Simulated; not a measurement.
The calculation used DFT PBE, scalar-relativistic, plane waves, PAW. Settings: cutoff 420 eV, Γ-centred meshes spaced at most about 0.3 Å⁻¹, and about 0.25 Å⁻¹ or finer for metals (2π included), Gaussian smearing. No spin polarisation.

These are static total energies at zero pressure.

Compare these two cells of LuIn₂SiAu₂, each relaxed at this level.

A. Space group P-4m2 (No. 115), tetragonal, a = 4.514 Å, c = 6.866 Å. Lu is surrounded by 4 Au at 2.78 Å, 4 Si at 3.19 Å and 2 In at 3.43 Å; In on its first site is surrounded by 4 Au at 2.90 Å, 4 In at 3.19 Å and 2 Si at 3.43 Å; around In on its second site lie 4 Au at 2.90 Å, 4 In at 3.19 Å and 2 Lu at 3.43 Å; around Si lie 4 Au at 2.78 Å, 4 Lu at 3.19 Å and 2 In at 3.43 Å; Au is surrounded by 2 Lu at 2.78 Å, 2 Si at 2.78 Å and 4 In at 2.90 Å.

B. Space group R-3m (No. 166), trigonal, a = 5.156 Å, c = 17.310 Å. Lu has 6 Au at 3.01 Å and 2 In at 3.41 Å; around In lie 1 Au at 2.77 Å, 3 Si at 3.02 Å, 3 In at 3.16 Å and 1 Lu at 3.41 Å; around Si lie 2 Au at 2.47 Å and 6 In at 3.02 Å; Au has 1 Si at 2.47 Å, 1 In at 2.77 Å, 3 Lu at 3.01 Å and 3 Au at 3.09 Å.

Problem. Which would you expect to be lower, and how large is the difference?

Solution. A is lower, by 82 meV/atom. A has space group P-4m2 (No. 115), 23.3 Å³/atom and no gap on its mesh; B has space group R-3m (No. 166), 22.1 Å³/atom and no gap. Counting Au, In or Lu atoms around Si (for each partner element, those within 1.25 times its shortest distance or 1.15 times the sum of covalent radii, where it is the nearest in units of that sum or under 1.3; a plus sign parts groups by distance over the sum of covalent radii), A has Si 8 and B has Si 2+6. The lower one is the more open, so pressure narrows the difference. Both come from invented guesses. The lowest form computed isn't among them: it has space group P-4m2 (No. 115), 21.6 Å³/atom and lies 31 meV/atom below the best shown.

These runs have no spin–orbit coupling, which can matter for Au. Cells relaxed within their symmetry can be saddle points. Some candidate types were left out of the draw beforehand, so a known form may be missing.
